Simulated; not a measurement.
## Relaxation: K$_{2}$BePb

Input:

```yaml
crystal:
  lattice:
    - [-6.20061, 0.0, 0.0]
    - [0.0, -4.12958, 5.259189]
    - [0.0, 4.12958, 5.259189]
  atoms:
    - { symbol: K, position: [0.75, 0.3213, 0.0147] }
    - { symbol: K, position: [0.25, 0.0147, 0.3213] }
    - { symbol: K, position: [0.75, 0.9547, 0.6869] }
    - { symbol: K, position: [0.25, 0.6869, 0.9547] }
    - { symbol: Pb, position: [0.75, 0.7719, 0.2281] }
    - { symbol: Pb, position: [0.25, 0.2281, 0.7719] }
    - { symbol: Be, position: [0.0, 0.4907, 0.4907] }
    - { symbol: Be, position: [0.5, 0.4907, 0.4907] }
  symmetry: { tolerance: 0.0003 }
kpoints:
  mp_grid: { grid: [4, 4, 4], shift: [0, 0, 0] }
magnetization:
  spin_polarized: false
scf:
  occupations: { method: cold, width: 0.0409 }
  lower_state_search: "off"
hamiltonian:
  pseudopotentials: { kind: paw }
  xc: pbe
basis:
  ecutwfc: 420
  fft_grid_basis: typed
relax:
  max_steps: 60
  cell: { p_target: 5.0 }
output:
  forces: true
  stress: true
  eigenvalues: true
  bader: true
  populations: true
  elf: true
  write_potential: true
  volumetric_format: npy
  dos:
    e_range: [-12, 8]
    de: 0.05
    projected: { site_lists: { Be: [Be], K: [K], Pb: [Pb] } }
  write_density: true
checkpoint:
  read: saved_state
```

The command:

```bash
dft run input.yaml --threads 2 --pin off --max-ram 3584MiB --backend cpu --events-out ev --progress --plain --runs-dir out
```

Origin of the cell: a known structure type with other elements, at an estimated volume, so it need not be a known compound.

The saved state is a converged single point of the same cell.

Steps («new basis» is an SCF on plane waves selected anew at the same cell):

```tsv
step	ΔH (meV/atom)	max force component (eV/Å)	P (GPa)	volume (Å³)	SCF iterations	step was
1	0.0	1.568	-0.46	269.33	7	accepted
2	-138.2	0.426	1.84	247.40	9	accepted
3	-169.0	0.526	6.01	220.63	6	accepted
4	-173.5	0.133	4.99	223.85	6	accepted
5	-174.0	0.011	4.95	224.66	4	accepted
6	-174.1	0.005	5.01	224.34	6	accepted
7	-173.9	0.005	5.00	224.34	6	new basis
```

The starting structure.

Space group Ama2 (No. 40); the run's cell has a = 6.201 Å, b = 6.687 Å, c = 6.687 Å, α = 76.28°, β = 90.00°, γ = 90.00°. Shortest distances: Be–Pb 2.73 Å, Be–Be 3.10 Å, K–Pb 3.53 Å.

The relaxed structure.

Space group Cmcm (No. 63); the run's cell has a = 5.841 Å, b = 6.343 Å, c = 6.343 Å, α = 72.65°, β = 90.00°, γ = 90.00°. Shortest distances: Be–Pb 2.38 Å, Be–Be 2.92 Å, K–Pb 3.44 Å, Be–K 3.49 Å, K–K 3.52 Å.

```
CELL_PARAMETERS angstrom
-5.84085 0.00000 0.00000
0.00000 -3.75773 5.11066
0.00000 3.75773 5.11066
ATOMIC_POSITIONS crystal
K 0.75000 0.31672 0.01702
K 0.25000 0.01702 0.31672
K 0.75000 0.97248 0.67342
K 0.25000 0.67342 0.97248
Pb 0.75000 0.74573 0.24429
Pb 0.25000 0.24429 0.74573
Be 0.00000 0.49468 0.49468
Be 0.50000 0.49468 0.49468
```

- Enthalpy lowered by: 173.9 meV/atom
- Volume change: -16.70 %
- Final pressure: 5.00 GPa
- Relaxation steps listed: 7
- Gap on the mesh: 0.34 eV

Caveats: no spin-orbit coupling, though heavy elements are present; the relaxation held the start's symmetry, so the end may be a saddle point.

Time: 72 s on 2 threads of Intel(R) Xeon(R) 6975P-C (Granite Rapids), on a shared host, peak memory 0.67 GiB, from a saved density.
